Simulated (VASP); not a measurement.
# MgSe (F-43m) in VASP: relaxation of cell and atoms with PBE

Aim: the relaxation of cell and atoms of MgSe with PBE.

All numbers are computed with VASP 6.6.1; they aren't measurements. Logs are shortened: lines on timing, memory, paths and dates and some standing lists are left out, and cuts for length are marked.

**1. Starting point**

The structure is cubic, space group F-43m (No. 216). The conventional cell has a = 5.875 Å, b = 5.875 Å, c = 5.875 Å, α = 90.00°, β = 90.00°, γ = 90.00°. Around Mg (site symmetry -43m) lie 4 Se at 2.54 Å. Se (site symmetry -43m) has 4 Mg at 2.54 Å as nearest neighbours.

The cell was built by a generator and needn't be a form met in nature.

**2. Relaxation of cell and atoms, PBE**

The input, INCAR:

```
SYSTEM = MgSe
  ALGO = Fast
  EDIFF = 1E-4
  EDIFFG = -0.08
  ENCUT = 520
  GGA = PE
  IBRION = 2
  ISIF = 3
  ISMEAR = 0
  LASPH = .TRUE.
  LCHARG = .FALSE.
  LREAL = .FALSE.
  LWAVE = .FALSE.
  NELM = 60
  NSW = 24
  PREC = Normal
  SIGMA = 0.15
```

The input, KPOINTS:

```
k-points
0
G
  5 5 5
  0 0 0
```

The input, POSCAR:

```
MgSe
1.0
    0.0000000000      2.9373383000      2.9373383000
    2.9373383000      0.0000000000      2.9373383000
    2.9373383000      2.9373383000      0.0000000000
Mg Se
1 1
Direct
    0.0000000000      0.0000000000      0.0000000000
    0.2500000000      0.2500000000      0.2500000000
```

Potentials or basis: VASP PAW PBE potentials, release 64 (Mg, Se).

Launch:

```bash
cat potpaw_PBE.64/Mg/POTCAR potpaw_PBE.64/Se/POTCAR > POTCAR
mpirun -np 1 vasp_std > vasp.out
```

OUTCAR:

```text
SYSTEM = MgSe
   EDIFF = 1E-4
   EDIFFG = -0.08
   ENCUT = 520
   GGA = PE
   IBRION = 2
   ISIF = 3
   ISMEAR = 0
   LASPH = .TRUE.
   LREAL = .FALSE.
   NELM = 60
   NSW = 24
   PREC = Normal

 ion  position               nearest neighbor table
   1  0.000  0.000  0.000-   2 2.54   2 2.54   2 2.54   2 2.54
   2  0.250  0.250  0.250-   1 2.54   1 2.54   1 2.54   1 2.54

  LATTYP: Found a face centered cubic cell.
 ALAT       =     5.8746766000

  Lattice vectors:

 A1 = (   0.0000000000,   2.9373383000,   2.9373383000)
 A2 = (   2.9373383000,   0.0000000000,   2.9373383000)
 A3 = (   2.9373383000,   2.9373383000,   0.0000000000)

Analysis of symmetry for initial positions (statically):
=====================================================================
 Subroutine PRICEL returns:
 Original cell was already a primitive cell.

 Routine SETGRP: Setting up the symmetry group for a
 face centered cubic supercell.

 Subroutine GETGRP returns: Found 24 space group operations
 (whereof 24 operations were pure point group operations)
 out of a pool of 48 trial point group operations.

The static configuration has the point symmetry T_d .

Analysis of symmetry for dynamics (positions and initial velocities):
=====================================================================
 Subroutine PRICEL returns:
 Original cell was already a primitive cell.

 Routine SETGRP: Setting up the symmetry group for a
 face centered cubic supercell.

 Subroutine GETGRP returns: Found 24 space group operations
 (whereof 24 operations were pure point group operations)
 out of a pool of 48 trial point group operations.

The dynamic configuration has the point symmetry T_d .

 Subroutine INISYM returns: Found 24 space group operations
 (whereof 24 operations are pure point group operations),
 and found     1 'primitive' translations

----------------------------------------------------------------------------------------

                                     Primitive cell

  volume of cell :      50.6865

  direct lattice vectors                    reciprocal lattice vectors
     0.000000000  2.937338300  2.937338300    -0.170222136  0.170222136  0.170222136
     2.937338300  0.000000000  2.937338300     0.170222136 -0.170222136  0.170222136
     2.937338300  2.937338300  0.000000000     0.170222136  0.170222136 -0.170222136

  length of vectors
     4.154023661  4.154023661  4.154023661     0.294833388  0.294833388  0.294833388

  position of ions in fractional coordinates (direct lattice)
     0.000000000  0.000000000  0.000000000
     0.250000000  0.250000000  0.250000000

  ion indices of the primitive-cell ions
   primitive index   ion index
                 1           1
                 2           2

----------------------------------------------------------------------------------------

 KPOINTS: k-points

Automatic generation of k-mesh.
 Grid dimensions read from file:
 generate k-points for:    5    5    5

 Generating k-lattice:

  Cartesian coordinates                     Fractional coordinates (reciprocal lattice)
    -0.034044427  0.034044427  0.034044427     0.200000000  0.000000000  0.000000000
     0.034044427 -0.034044427  0.034044427     0.000000000  0.200000000  0.000000000
     0.034044427  0.034044427 -0.034044427     0.000000000  0.000000000  0.200000000

  Length of vectors
[... 42 lines left out ...]
   EDIFFG = -.8E-01   stopping-criterion for IOM
   NSW    =     24    number of steps for IOM
   IBRION =      2    ionic relax: 0-MD 1-quasi-New 2-CG
   NFREE  =      1    steps in history (QN), initial steepest desc. (CG)
   ISIF   =      3    stress and relaxation
   ISYM   =      2    0-nonsym 1-usesym 2-fastsym
   POTIM  = 0.5000    time-step for ionic-motion
   TEBEG  =    0.0;   TEEND  =   0.0 temperature during run
   PSTRESS=    0.0 pullay stress
   NELECT =       8.0000    total number of electrons
   NUPDOWN=      -1.0000    fix difference up-down
   EMIN   =  10.00;   EMAX   =-10.00  energy-range for DOS
   EFERMI =   0.00;   METHOD = LEGACY
   ISMEAR =     0;   SIGMA  =   0.15  broadening in eV -4-tet -1-fermi 0-gaus
   EFERMI_NEDOS =   21; number of points for ismear=-14 and -15
   IALGO  =     68    algorithm
   IMIX   =      4    mixing-type and parameters
     AMIX     =   0.40;   BMIX     =  1.00
     AMIX_MAG =   1.60;   BMIX_MAG =  1.00
  volume/ion in A,a.u.               =      25.34       171.02
  Fermi-wavevector in a.u.,A,eV,Ry     =   0.884723  1.671885 10.649764  0.782736
  Thomas-Fermi vector in A             =   2.005662
   LORBIT       =      0    0 simple, 1 ext, 2 COOP (PROOUT), +10 PAW based schemes
   GGA     = PE    functional components
   LHFCALC =     F    Hartree Fock is set to
   AEXX    =    0.0000 exact exchange contribution
   IVDW    =     0    specifies the selected vdW correction
   LEPSILON=     F    determine dielectric tensor
   LRPA    =     F    only Hartree local field effects (RPA)
 conjugate gradient relaxation of ions
 non-spin polarized calculation
 RMM-DIIS sequential band-by-band and
 Gauss-broadening in eV      SIGMA  =   0.15
  energy-cutoff  :      520.00
  volume of cell :       50.69
 maximum number of plane-waves:      1372
   NGX = 15   NGY = 15   NGZ = 15

--------------------------------------- Ionic step        1  -------------------------------------------

 number of electron       7.9999997 magnetization

 Free energy of the ion-electron system (eV)
  ---------------------------------------------------
  ext. energy  EPLUGINS =         0.00000000
  ---------------------------------------------------
  free energy    TOTEN  =        -7.48680160 eV

  energy without entropy =       -7.48680160  energy(sigma->0) =       -7.48680160

------------------------ aborting loop because EDIFF is reached ----------------------------------------

  FORCE on cell =-STRESS in cart. coord.  units (eV):
  Direction    XX          YY          ZZ          XY          YZ          ZX
  --------------------------------------------------------------------------------------
  -------------------------------------------------------------------------------------
  Total        0.9390314      0.9390314      0.9390314      0.0000000     -0.0000000      0.0000000
  in kB       29.6823837     29.6823837     29.6823837      0.0000000     -0.0000000      0.0000000
  external PRESSURE =      29.6823837 kB  Pullay stress =       0.0000000 kB

 VOLUME and BASIS-vectors are now :
 -----------------------------------------------------------------------------
  energy-cutoff  :      520.00
  volume of cell :       50.69
      direct lattice vectors                 reciprocal lattice vectors
     0.000000000  2.937338300  2.937338300    -0.170222136  0.170222136  0.170222136
     2.937338300  0.000000000  2.937338300     0.170222136 -0.170222136  0.170222136
     2.937338300  2.937338300  0.000000000     0.170222136  0.170222136 -0.170222136

 POSITION                                       TOTAL-FORCE (eV/Angst)
 -----------------------------------------------------------------------------------
      0.00000      0.00000      0.00000         0.000000      0.000000     -0.000000
      1.46867      1.46867      1.46867        -0.000000     -0.000000      0.000000
 -----------------------------------------------------------------------------------
    total drift:                               -0.000002     -0.000002     -0.000002

  FREE ENERGIE OF THE ION-ELECTRON SYSTEM (eV)
  ---------------------------------------------------
  free  energy   TOTEN  =        -7.4868016046 eV

  energy  without entropy=       -7.4868016046  energy(sigma->0) =       -7.48680160

--------------------------------------- Ionic step        2  -------------------------------------------

 number of electron       8.0000000 magnetization

 Free energy of the ion-electron system (eV)
  ---------------------------------------------------
  ext. energy  EPLUGINS =         0.00000000
  ---------------------------------------------------
  free energy    TOTEN  =        -7.51515710 eV

  energy without entropy =       -7.51515710  energy(sigma->0) =       -7.51515710

 E-fermi :   1.1279     XC(G=0):  -8.0679

 val. band max:        0.4906899042   @ k =   0.0000   0.0000   0.0000
 cond. band min:       3.0029603804   @ k =   0.0000   0.0000   0.0000
 fundamental gap:      2.5122704762
 Fermi energy:         1.1278582931

 k-point     1 :       0.0000    0.0000    0.0000
  band No.  band energies     occupation
      1     -11.0159      2.00000
      2       0.4907      2.00000
      3       0.4907      2.00000
      4       0.4907      2.00000
      5       3.0030      0.00000
      6       7.5300      0.00000
      7       7.5300      0.00000
      8       7.5300      0.00000
[... 89 lines left out ...]
 k-point    10 :      -0.4000    0.4000    0.2000
  band No.  band energies     occupation
      1     -10.3725      2.00000
      2      -2.0304      2.00000
      3      -1.1514      2.00000
      4      -0.5304      2.00000
      5       5.6260      0.00000
      6       6.9029      0.00000
      7       7.4461      0.00000
      8       9.5954      0.00000

------------------------ aborting loop because EDIFF is reached ----------------------------------------

  FORCE on cell =-STRESS in cart. coord.  units (eV):
  Direction    XX          YY          ZZ          XY          YZ          ZX
  --------------------------------------------------------------------------------------
  -------------------------------------------------------------------------------------
  Total       -0.0569194     -0.0569194     -0.0569194      0.0000000      0.0000000     -0.0000000
  in kB       -1.6822749     -1.6822749     -1.6822749      0.0000000      0.0000000     -0.0000000
  external PRESSURE =      -1.6822749 kB  Pullay stress =       0.0000000 kB

 VOLUME and BASIS-vectors are now :
 -----------------------------------------------------------------------------
  energy-cutoff  :      520.00
  volume of cell :       54.21
      direct lattice vectors                 reciprocal lattice vectors
     0.000000000  3.003871017  3.003871017    -0.166451887  0.166451887  0.166451887
     3.003871017 -0.000000000  3.003871017     0.166451887 -0.166451887  0.166451887
     3.003871017  3.003871017  0.000000000     0.166451887  0.166451887 -0.166451887

 POSITION                                       TOTAL-FORCE (eV/Angst)
 -----------------------------------------------------------------------------------
      3.00387      3.00387      6.00774         0.000000      0.000000      0.000000
      1.50194      1.50194      1.50194        -0.000000     -0.000000     -0.000000
 -----------------------------------------------------------------------------------
    total drift:                               -0.000003     -0.000003     -0.000004

  FREE ENERGIE OF THE ION-ELECTRON SYSTEM (eV)
  ---------------------------------------------------
  free  energy   TOTEN  =        -7.5151571049 eV

  energy  without entropy=       -7.5151571049  energy(sigma->0) =       -7.51515710

 reached required accuracy - stopping structural energy minimisation
```

Wall time 4.2 s (1 thread of Intel Xeon Platinum 8488C (Sapphire Rapids), shared host); peak memory 0.13 GiB.

Results:

```yaml
Free_energy: -7.5152 eV
Relaxed_volume: 27.10 Å³/atom
Relaxed_cell: a = 4.248 Å, b = 4.248 Å, c = 4.248 Å, α = 60.00°, β = 60.00°, γ = 60.00°
Space_group_after_relaxing_to_0.05_Å: F-43m (No. 216)
Energy_gained_by_relaxing: 14.2 meV/atom
Ionic_steps: 2
Pressure_after_relaxing: -0.2 GPa
Band_gap_on_the_k_mesh: 2.51 eV, direct
```

Step by step:
```csv
step,energy change (eV),largest force (eV/Å),pressure (GPa),volume (Å³)
1,0.0000,0.0000,2.97,50.69
2,-0.0284,0.0000,-0.17,54.21
```

Final structure:
```
CELL_PARAMETERS angstrom
0.00000 3.00387 3.00387
3.00387 0.00000 3.00387
3.00387 3.00387 0.00000
ATOMIC_POSITIONS crystal
Mg 0.00000 0.00000 0.00000
Se 0.25000 0.25000 0.25000
```

Levels at points of the mesh, in eV from the valence-band top:
| k point | band 1 | band 2 | band 3 | band 4 | band 5 | band 6 | band 7 | band 8 |
| --- | --- | --- | --- | --- | --- | --- | --- | --- |
| (0.00, 0.00, 0.00) | -11.51 | 0.00 | 0.00 | 0.00 | 2.51 | 7.04 | 7.04 | 7.04 |

Caveat: the relaxation stopped at a loose force limit of 0.08 eV/Å, so its end isn't a converged minimum.
